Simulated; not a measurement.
**MgS: single run**

Input:

```yaml
crystal:
  lattice:
    - [0.000754, 2.824788, 2.824339]
    - [2.824068, 0.000505, 2.824588]
    - [2.824558, 2.825527, 1.5e-05]
  atoms:
    - { symbol: Mg, position: [0.015162, 0.966584, 0.03117], spin: 2.0 }
    - { symbol: S, position: [0.552873, 0.50239, 0.540734] }
kpoints:
  mp_grid: { grid: [6, 6, 6], shift: [0.0, 0.0, 0.0] }
scf:
  occupations: { method: fermi_dirac, width: 0.0724 }
  max_iter: 60
hamiltonian:
  pseudopotentials: { kind: paw }
  xc: pbe
basis:
  ecutwfc: 420
total_charge: -1.0
output:
  forces: true
  stress: true
  eigenvalues: true
```

Launch command:

```bash
dft run input.yaml --threads 1 --pin off --max-ram 2560MiB --backend cpu --events-out ev --progress --plain --runs-dir out
```

Origin of the cell: a cell with some sites substituted, so it need not be a known compound.

Output:

```
Error: inconsistent input (magnetization.spin_polarized): false but per-atom `spin:`, `per_species`, `initial_magnetization`, `magnetic_field`, or `spin_locking` is set
```

Why did it fail?

It holds a moment without spin polarisation: `magnetization` left out; `crystal.atoms[0].spin` typed as 2.0. The input was rejected before any iteration.

Cost: the run behind this (2 atoms in its input) lasted 0.01 s of wall time on one thread of Arm Neoverse V1. The host was shared, and the program was a development build.
